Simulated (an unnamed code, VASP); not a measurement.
# B31N31O (V_B-O_N): VASP beside the unnamed code, part 2 of 2

Aim: how closely do two programs agree when they are given the same cell, functional and k mesh? The cell is taken from a series of runs on this material, whose earlier steps may have relaxed, scaled, displaced or heated it; both programs get it as it stands.

VASP 6.6.1 and the unnamed code.

So far: The structure; the unnamed code: single point, PBE0.

**3. VASP: single point, PBE0**

Level of this step: PBE0, spin-polarised from a ferromagnetic start; plane waves and PAW (B, N, O) (VASP).

The same cell, functional, mesh and smearing now go to VASP, with its own data sets.

Lines of VASP's logs that name or quote its potential files are left out.

The run reads the wave functions of an earlier VASP run, which isn't shown here.

Input file INCAR:

```
SYSTEM = B31N31O
PREC = Accurate
ENCUT = 520
EDIFF = 1E-06
NELM = 100
ISMEAR = -1
SIGMA = 0.01
LREAL = Auto
ALGO = Normal
LHFCALC = .TRUE.
AEXX = 0.25
GGA = PE
LASPH = .TRUE.
NBANDS = 171
ISPIN = 2
MAGMOM = -0 -0 -0 -0 0 -0 -0 -0 0 -0 -0 -0 -0 -0 -0.01 -0.01 0 -0 -0 -0 -0 -0.01 -0 -0.01 -0 -0.01 -0.01 -0 -0.01 -0.01 -0.01 0 0 0 0.01 0 0 0.01 0 0.01 0 0.01 0.04 0.04 0.32 0.03 0 0 0.01 0.01 0.04 0.32 0.04 0.03 0.32 0.04 0.04 0.03 0 0 0 0.01 0
PRECFOCK = Fast
LORBIT = 11
LWAVE = .FALSE.
LCHARG = .FALSE.
ISIF = 2
NUPDOWN = 2
```

Input file POSCAR:

```
B31N31O
1.0
    7.2493347136      0.0000000000      0.0000000000
    0.0000000000      0.0000000000     -7.2493347136
    0.0000000000      7.2493347136      0.0000000000
B N O
31 31 1
Direct
    0.0009181795      0.0005021121      0.9994817447
    0.9997793762      0.2510974866      0.2500740476
    0.2515123153      0.9993652445      0.2500740661
    0.2515128414      0.2510951836      0.9983429102
    0.0003394480      0.9999222562      0.5006291395
    0.0012309626      0.2497172532      0.7490912135
    0.2501368377      0.0008164294      0.7490930016
    0.2494501796      0.2490307564      0.5007652882
    0.0003366835      0.5016544118      0.9989026924
    0.0012278538      0.7501141841      0.2486970218
    0.2494492170      0.5017848826      0.2480114267
    0.2501377347      0.7501126903      0.9997980124
    0.0001494589      0.4999258417      0.4989037456
    0.9999728426      0.7504937621      0.7494709340
    0.2520600796      0.5038430200      0.7487646314
    0.2520578371      0.7497881870      0.5028236555
    0.5020743629      0.9999235873      0.9989038804
    0.5021982135      0.2490386026      0.2480146216
    0.7505299966      0.0008137251      0.2486993411
    0.7505275394      0.2497221395      0.9997948959
    0.5003416107      0.9997358693      0.4989041467
    0.5042658745      0.2516532307      0.7487550257
    0.7509142232      0.9995594995      0.7494710833
    0.7501999015      0.2516479643      0.5028282613
    0.5003407379      0.4999251424      0.9987166667
    0.5042729353      0.7497717632      0.2506376958
    0.7501910010      0.5038586071      0.2506346468
    0.7509117900      0.7504937587      0.9985419275
    0.5005584964      0.7477258017      0.7467050026
    0.7481362532      0.5001328298      0.7466964654
    0.7481286874      0.7477137754      0.4991035787
    0.1249559620      0.1245400319      0.3735835498
    0.1249563561      0.3746066513      0.1235199283
    0.3750237334      0.1245424478      0.1235201041
    0.1256675842      0.1252509333      0.8740350622
    0.1269305665      0.3752235568      0.6222748756
    0.3756403979      0.1265155958      0.6222732197
    0.3759672708      0.3755500873      0.8736187838
    0.1269288891      0.6232965560      0.3742010465
    0.1256685542      0.8750570580      0.1242319754
    0.3756420995      0.6232941089      0.1254959090
    0.3759665615      0.8746400306      0.3745297362
    0.1227292407      0.6249145798      0.8766601087
    0.1227268467      0.8776818607      0.6238907946
    0.3586379141      0.6397088562      0.6386845757
    0.3737939711      0.8760028489      0.8749846384
    0.6237116649      0.1265150360      0.3742016666
    0.6237107009      0.3752262277      0.1254946941
    0.8754716337      0.1252525220      0.1242319368
    0.8750565716      0.3755504430      0.3745274340
    0.6253346961      0.1223144581      0.8766593746
    0.6401127581      0.3582353523      0.6386655082
    0.8780997970      0.1223095756      0.6238879902
    0.8764179611      0.3733743758      0.8749814033
    0.6400936946      0.6396756937      0.3572303507
    0.6253338240      0.8776811984      0.1212934579
    0.8780987965      0.6249130432      0.1212896041
    0.8764186005      0.8760027115      0.3723522718
    0.6250206383      0.6246031336      0.8739534306
    0.6250198091      0.8749760811      0.6235796626
    0.8753906223      0.6246017458      0.6235777904
    0.8753701374      0.8749520241      0.8739305187
    0.3651323701      0.3647195963      0.3637055930
```

Input file KPOINTS:

```
Automatic mesh
0
Gamma
1 1 1
0 0 0
```

Potentials, in the order of the species: B, N and O (PBE family, release 64).

Run with:

```
$ export OMP_NUM_THREADS=3
$ mpirun -np 1 vasp_gam
```

Numbers of over 12 decimals in the logs are rounded to 6 here.

The program printed:

```text
[banner, memory and clock lines left out]
running    1 mpi-ranks, on    1 nodes
[...]
Offloading initialized ...    1 GPUs detected
[...]
LDA part: xc-table for (Slater+PW92), standard interpolation
 found WAVECAR, reading the header
 POSCAR, INCAR and KPOINTS ok, starting setup
[...]
reading WAVECAR
 the WAVECAR file was read successfully
 initial charge from wavefunction
 entering main loop
       N       E                     dE             d eps       ncg     rms          rms(c)
DAV:   1    -0.665457606384E+03   -0.66546E+03   -0.75400E+00   728   0.847E+00    0.261E+00
DAV:   2    -0.665532049084E+03   -0.74443E-01   -0.25720E-01   800   0.119E+00    0.171E+00
DAV:   3    -0.665518346242E+03    0.13703E-01   -0.45199E-02   800   0.590E-01    0.958E-01
DAV:   4    -0.665514763423E+03    0.35828E-02   -0.13003E-02   792   0.308E-01    0.568E-01
[...]
DAV:   9    -0.665512615644E+03    0.14838E-04   -0.13931E-05   794   0.119E-02    0.302E-02
DAV:  10    -0.665512611918E+03    0.37259E-05   -0.39009E-06   656   0.585E-03    0.175E-02
DAV:  11    -0.665512610987E+03    0.93168E-06   -0.10276E-06   493   0.295E-03
   1 F= -.66551261E+03 E0= -.66551261E+03  d E =-.403949E-15  mag=     2.0000
```

Parts of OUTCAR (step 3):

```text
  FREE ENERGIE OF THE ION-ELECTRON SYSTEM (eV)
  ---------------------------------------------------
  free  energy   TOTEN  =      -665.5126109867 eV

  energy  without entropy=     -665.5126109867  energy(sigma->0) =     -665.51261099

 magnetization (x)
# of ion       s       p       d       tot
------------------------------------------
    1       -0.000  -0.001   0.000  -0.001
    2       -0.000  -0.001   0.000  -0.001
    3       -0.000  -0.001   0.000  -0.001
    4       -0.000  -0.001   0.000  -0.001
    5       -0.001   0.008   0.000   0.007
    6       -0.001  -0.002   0.000  -0.003
    7       -0.001  -0.002   0.000  -0.003
    8       -0.000  -0.000   0.000  -0.000
    9       -0.001   0.008   0.000   0.007
   10       -0.001  -0.002   0.000  -0.003
   11       -0.000  -0.000   0.000  -0.000
   12       -0.001  -0.002   0.000  -0.003
   13       -0.000  -0.001   0.000  -0.001
[...]
--------------------------------------------------
tot          0.039   1.502   0.000   1.541

[... 1 further part left out ...]
```

The run ends at a pressure of -6.45 GPa, with forces up to 1.3 eV/Å.

**4. Differences**

Known differences besides the potentials themselves: exact exchange at q = 0 is treated differently, which shows on coarse meshes; VASP keeps PBE cores, the unnamed code makes them for the functional; the cutoff is 420 eV in the unnamed code and 520 eV in VASP (PREC = Accurate, projectors in real space); VASP takes a coarser grid for exact exchange (PRECFOCK = Fast); site moments are counted in spheres of each program's own size. Total energies have different zeros and are not compared.

The two programs side by side:

| quantity | unnamed code | VASP | difference |
| --- | --- | --- | --- |
| total moment, fixed by the input (μB) | 2.00 | 2.00 | 0.00 |
| moment on N52 (μB) | 0.32 | 0.41 | -0.08 |
| moment on N45 (μB) | 0.32 | 0.41 | -0.08 |
| moment on N55 (μB) | 0.32 | 0.40 | -0.08 |

Forces on 10 of the 63 atoms, those with the largest forces and the largest differences (eV/Å; atoms numbered as in POSCAR):

| atom | unnamed code x, y, z | VASP x, y, z |
| --- | --- | --- |
| B8 | -0.046, -0.638, 0.045 | -0.048, -0.602, 0.048 |
| B11 | -0.045, -0.045, 0.638 | -0.048, -0.046, 0.603 |
| B18 | -0.637, -0.045, 0.046 | -0.603, -0.047, 0.048 |
| B22 | -1.077, 0.158, 0.399 | -1.085, 0.146, 0.386 |
| B24 | 0.158, -1.078, 0.399 | 0.145, -1.085, 0.387 |
| B26 | -1.079, -0.399, -0.159 | -1.089, -0.387, -0.147 |
| B27 | 0.159, -0.399, 1.079 | 0.146, -0.387, 1.088 |
| N45 | 1.258, -0.061, 0.061 | 1.258, -0.063, 0.064 |
| N52 | -0.061, -0.059, -1.258 | -0.064, -0.061, -1.257 |
| N55 | -0.059, 1.257, 0.059 | -0.062, 1.259, 0.062 |

The forces differ by 7.2 meV/Å r.m.s., which is 2.1 % of the r.m.s. force of 0.343 eV/Å (both taken over all components).

**5. Results**

- r.m.s. force difference (single point, PBE0): 2.1 % of the r.m.s. force

The r.m.s. force difference is 2.1 % of the r.m.s. force (single point, PBE0), within the 3 % picked in this series as the mark of a large difference. Such differences can come from data sets, numerical settings and the points named under the comparisons, not from the functional's error against experiment.

[Lines on the potential files, build, host, timing and source positions are cut from VASP's logs without a mark.]

[Logs are printed without paths, hosts, clocks, repeated set-up lines and the standing remarks that a program may print on its own settings, such as how far it seeks lower states.]

[Hosts, paths, dates, database ids (printed as entryN), source tags and the programs' standing remarks are cut or masked in the printed files.]

[VASP runs that did not converge can be left out without a line of their own.]
